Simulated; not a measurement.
**SiS2 (CdCl2 type): G0W0 against its settings**

SiS2 in the CdCl2-type structure, relaxed with r2SCAN+rVV10; one-shot G0W0 without spin-orbit coupling. The cell comes from a prototype generator: it can be a known phase or a hypothetical one. Spin polarisation is off.

```
CELL_PARAMETERS angstrom
1.64106 0.94747 5.93190
-1.64106 0.94747 5.93190
0.00000 -1.89493 5.93190
ATOMIC_POSITIONS crystal
Si 0.00000 0.00000 0.00000
S 0.25963 0.25963 0.25963
S 0.74037 0.74037 0.74037
```

Gaps are read over the mesh points alone. G0W0 here is at a finite number of bands, screening cutoff and k mesh, not at the basis limit.
```json
{"start": "PBE", "potentials": "PAW", "frequency model": "contour deformation", "mesh": "4×4×4", "empty bands": "89", "screening cutoff (eV)": "80", "Kohn-Sham gap (eV)": "1.35", "G0W0 gap (eV)": "2.27", "rough cost": "70 core-seconds"}
{"start": "PBE", "potentials": "PAW", "frequency model": "contour deformation", "mesh": "4×4×4", "empty bands": "208", "screening cutoff (eV)": "140", "Kohn-Sham gap (eV)": "1.35", "G0W0 gap (eV)": "2.38", "rough cost": "4 core-minutes"}
{"start": "PBE", "potentials": "PAW", "frequency model": "contour deformation", "mesh": "4×4×4", "empty bands": "382", "screening cutoff (eV)": "210", "Kohn-Sham gap (eV)": "1.35", "G0W0 gap (eV)": "2.44", "rough cost": "12 core-minutes"}
{"start": "HSE06", "potentials": "PAW", "frequency model": "contour deformation", "mesh": "4×4×4", "empty bands": "208", "screening cutoff (eV)": "140", "Kohn-Sham gap (eV)": "2.23", "G0W0 gap (eV)": "2.78", "rough cost": "7 core-minutes"}
{"start": "LDA", "potentials": "PAW", "frequency model": "contour deformation", "mesh": "4×4×4", "empty bands": "208", "screening cutoff (eV)": "140", "Kohn-Sham gap (eV)": "1.18", "G0W0 gap (eV)": "2.29", "rough cost": "4 core-minutes"}
{"start": "r2SCAN", "potentials": "PAW", "frequency model": "contour deformation", "mesh": "4×4×4", "empty bands": "208", "screening cutoff (eV)": "140", "Kohn-Sham gap (eV)": "1.70", "G0W0 gap (eV)": "2.60", "rough cost": "4 core-minutes"}
{"start": "PBE", "potentials": "PAW", "frequency model": "Godby-Needs pole", "mesh": "4×4×4", "empty bands": "208", "screening cutoff (eV)": "140", "Kohn-Sham gap (eV)": "1.35", "G0W0 gap (eV)": "2.36", "rough cost": "5 core-minutes"}
{"start": "PBE", "potentials": "PAW", "frequency model": "contour deformation", "mesh": "6×6×6", "empty bands": "89", "screening cutoff (eV)": "80", "Kohn-Sham gap (eV)": "1.21", "G0W0 gap (eV)": "2.12", "rough cost": "9 core-minutes"}
{"start": "PBE", "potentials": "norm-conserving", "frequency model": "contour deformation", "mesh": "4×4×4", "empty bands": "208", "screening cutoff (eV)": "140", "Kohn-Sham gap (eV)": "1.36", "G0W0 gap (eV)": "2.40", "rough cost": "7 core-minutes"}
```

Over the mesh points the PBE gap of 1.35 eV becomes a quasiparticle gap of 2.44 eV (k = (1/4, -1/2, -1/2) to F), a change of +1.09 eV. Renormalisation factors Z lie between 0.74 and 0.80.

Raising bands and cutoff together moves the gap by +0.11 eV (80 to 140 eV), then +0.06 eV (140 to 210 eV); the last step is still large, so the basis limit isn't reached. Starting from HSE06 (2.23 eV against PBE's 1.35 eV) gives 2.78 eV, +0.40 eV from G0W0@PBE at the same screening cutoff. Starting from LDA (1.18 eV against PBE's 1.35 eV) gives 2.29 eV, -0.09 eV from G0W0@PBE at the same screening cutoff. Starting from r2SCAN (1.70 eV against PBE's 1.35 eV) gives 2.60 eV, +0.22 eV from G0W0@PBE at the same screening cutoff. The Godby-Needs plasmon pole differs from contour deformation by -0.02 eV. A 6×6×6 mesh in place of 4×4×4 changes the opening over PBE by -0.01 eV (the gap on the mesh by -0.15 eV, the PBE gap by -0.14 eV). Norm-conserving potentials (wave cutoff 770 eV against 420 eV) shift the quasiparticle gap by +0.02 eV and the PBE gap by +0.01 eV. r2SCAN runs take a wave cutoff of 500 eV.

Coordinates of k points refer to the reciprocal vectors of the primitive cell of the runs.

Hardware for the timed runs behind this: 2 threads of Intel Xeon at 2.5 GHz (Skylake/Cascade Lake). The hosts were shared, and the program was a development build.
